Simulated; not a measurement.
A strain series on HgF2 (fluorite): xy shear, engineering strain (angle)

HgF2 built on the fluorite prototype, relaxed with r2SCAN in a plane-wave code, then strained (xy shear, engineering strain (angle); angles, axes as in the cell below) with the atoms relaxed again within the symmetry that is left. The symmetry is Fm-3m (No. 225, cubic); a = 5.547 Å in the conventional setting, 14.22 Å³ an atom. Hg is surrounded by 8 F at 2.40 Å; F is surrounded by 4 Hg at 2.40 Å. (Simulation; spin polarisation is off.)

```
CELL_PARAMETERS angstrom
0.00000 2.77334 2.77334
2.77334 0.00000 2.77334
2.77334 2.77334 0.00000
ATOMIC_POSITIONS crystal
Hg 0.00000 0.00000 0.00000
F 0.25000 0.25000 0.25000
F 0.75000 0.75000 0.75000
```

Gaps are the least over each mesh (HSE06 6×6×6 when unstrained) and the special points, which keep their unstrained names.

```
strain (%)  gap, HSE06 (eV)  edges, HSE06
       0.0            2.898             Γ
     +1.31            2.865             Γ
     +3.79            2.814             Γ
      +4.0            2.811             Γ
```

Spin-orbit coupling is left out; in compounds of Pb, Bi, Tl or Hg it can lower a gap by up to about 1 eV, split its edges or invert the bands.

The meshes of the hybrids are coarse, so their gaps aren't converged to the digits shown.

Time and hardware: 4 timed runs behind this (HSE06 single point; inputs of 3 atoms) took 64 s to 2.6 min of wall time each, on 2 to 4 threads of Arm Neoverse N1 (where recorded). Launch command of the longest: `dft run input.yaml --threads 2 --pin off --max-ram 2211MiB --backend cpu --events-out ev --progress --plain --runs-dir out`. Some hosts were shared, so the times are rough. The program was a development build.
